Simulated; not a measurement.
Level of theory: DFT PBE, scalar-relativistic, plane waves, PAW. Settings: cutoff 420 eV, Γ-centred meshes spaced at most about 0.3 Å⁻¹, and about 0.25 Å⁻¹ or finer for metals (2π included), Gaussian smearing. No spin polarisation.

Temperature and zero-point effects are left out.

Question: Which of these relaxed structures of ScAl₃ is the lowest in energy?
A.

Space group I4/mmm (No. 139). a = 4.023 Å, b = 4.023 Å, c = 8.818 Å, α = 90.00°, β = 90.00°, γ = 90.00°
```tsv
atom	site	symmetry	x	y	z
Sc	2a	4/mmm	0.0000	0.0000	0.0000
Al	2b	4/mmm	0.5000	0.5000	0.0000
Al	4d	-4m2	0.0000	0.5000	0.2500
```

B.

Space group P-3m1 (No. 164). a = 4.121 Å, b = 4.121 Å, c = 12.016 Å, α = 90.00°, β = 90.00°, γ = 120.00°
| atom | site | symmetry | x | y | z |
| --- | --- | --- | --- | --- | --- |
| Sc | 2d | 3m. | 0.6667 | 0.3333 | 0.9118 |
| Al | 2d | 3m. | 0.3333 | 0.6667 | 0.5541 |
| Al | 2d | 3m. | 0.3333 | 0.6667 | 0.7773 |
| Al | 2d | 3m. | 0.6667 | 0.3333 | 0.6713 |

C.

Space group Cmmm (No. 65). a = 5.733 Å, b = 8.285 Å, c = 3.049 Å, α = 90.00°, β = 90.00°, γ = 90.00°
| atom | site | symmetry | x | y | z |
| --- | --- | --- | --- | --- | --- |
| Sc | 2b | mmm | 0.5000 | 0.0000 | 0.0000 |
| Al | 2a | mmm | 0.0000 | 0.0000 | 0.0000 |
| Al | 4f | ..2/m | 0.2500 | 0.7500 | 0.5000 |

Answer: A. The next of these, C, lies 87 meV/atom higher. Forms: A TiAl3 (D0_22) type, I4/mmm; C Cmmm; B P-3m1. Counting all near atoms (those within 1.25 times the shortest distance at each site; a plus sign parts nearer from farther groups; a slash parts the counts of unlike sites): A has Sc 12, Al 12; C has Sc 12, Al 12; B has Sc 4+3, Al 7/8. Origin: A, reached from a Materials Project cell, among other starts; B and C, invented. The lowest form computed isn't among them: it has the Cu3Au (L1_2) type, space group Pm-3m (No. 221), 17.3 Å³/atom, is reached from a Materials Project cell and lies 90 meV/atom below the best shown.

Cells relaxed within their symmetry can be saddle points. Some candidate types were left out of the draw beforehand, so a known form may be missing.
